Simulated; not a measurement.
This input for ThS (rocksalt structure) was spoiled on purpose:

```yaml
crystal:
  lattice:
    - [0.0, 2.8131465996, 2.8131465996]
    - [2.8131465996, 0.0, 2.8131465996]
    - [2.8131465996, 2.8131465996, 0.0]
  ATOMS:
    - { symbol: Th, position: [0.5, 0.5, 0.5] }
    - { symbol: S, position: [0.0, 0.0, 0.0] }
basis:
  ecutwfc: 420
  ecutrho_ratio: 4
kpoints:
  mp_grid: { grid: [10, 10, 10] }
hamiltonian:
  xc: lda
scf:
  occupations: { method: gaussian, width: 0.05 }
  max_iter: 100
output:
  forces: true
  stress: true
```

Launched as:
```sh
dft run input.yaml --threads 4 --pin off --max-ram 4096MiB --backend cpu --events-out ev --progress --plain --runs-dir out
```

What is wrong with it?

A misspelt key. Against the sound input: crystal.atoms: "atoms" → "ATOMS" (the cap on iterations is only a precaution).

What the program printed:

```
Error: YAML parse error: error: line 6 column 3: unknown field `ATOMS`, expected one of checkpoint, saddle_side, structure_sha256, lattice, periodic, space_group, setting, atoms, reduce_to_primitive, conventional_axes, supercell, defects, symmetry, host
```

The input was refused before any iteration.  The run before the change (LDA, 420 eV, 10×10×10 mesh) gave:

| run | P (GPa) | gap on the mesh (eV) | cell moment (μB) | largest force component (eV/Å) |
| --- | --- | --- | --- | --- |
| sound | 0.0 | metal | – | 0.000 |

The start was a prototype's sites filled with these elements; the Crystallography Open Database holds the compound in this structure.
